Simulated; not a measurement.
The calculation used DFT PBE, scalar-relativistic, plane waves, PAW. Settings: cutoff 420 eV, Γ-centred meshes spaced at most about 0.3 Å⁻¹, and about 0.25 Å⁻¹ or finer for metals (2π included), Gaussian smearing. No spin polarisation.

All energies are static (0 K, no zero-point motion).

Two relaxed structures of LiZr4N:

A.

```
CELL_PARAMETERS angstrom
-3.83833 3.83833 1.89930
3.83833 -3.83833 1.89930
3.83833 3.83833 -1.89930
ATOMIC_POSITIONS crystal
Li 0.00000 0.00000 0.00000
Zr 0.42035 0.77510 0.19545
Zr 0.57965 0.22490 0.80455
Zr 0.77510 0.57965 0.35475
Zr 0.22490 0.42035 0.64525
N 0.50000 0.50000 0.00000
```

B.

```
CELL_PARAMETERS angstrom
1.59110 0.91862 13.55184
-1.59110 0.91862 13.55184
0.00000 -1.83725 13.55184
ATOMIC_POSITIONS crystal
Li 0.00000 0.00000 0.00000
Zr 0.40146 0.40146 0.40146
Zr 0.80110 0.80110 0.80110
Zr 0.19890 0.19890 0.19890
Zr 0.59854 0.59854 0.59854
N 0.50000 0.50000 0.50000
```

Problem. Which is lower in energy, and by how much?

Solution. B is lower, by 61 meV/atom. A has space group I4/m (No. 87), 18.7 Å³/atom and no gap on its mesh; B has space group R-3m (No. 166), 19.8 Å³/atom and no gap. The lower one is the more open, so pressure narrows the difference. In A, around Li lie 2 N at 1.90 Å and 8 Zr at 2.91 Å; around Zr lie 1 N at 2.20 Å, 2 Li at 2.91 Å, 8 Zr at 3.11–3.26 Å, 1 Li at 3.66 Å and 3 Zr at 3.66–3.80 Å; N is surrounded by 2 Li at 1.90 Å and 4 Zr at 2.20 Å. In B, around Li lie 6 Li at 3.18 Å and 6 Zr at 3.32 Å; Zr on its first site has 9 Zr at 3.18–3.26 Å and 3 Li at 3.32 Å; N has 6 Zr at 2.26 Å; 1 more site not described. Both come from invented guesses. The lowest form computed isn't among them: it has space group P-3m1 (No. 164), 19.8 Å³/atom and lies 20 meV/atom below the best shown.

Cells relaxed within their symmetry can be saddle points. Some structure types and database cells were kept out of the candidates from the start, so a known form may be missing.
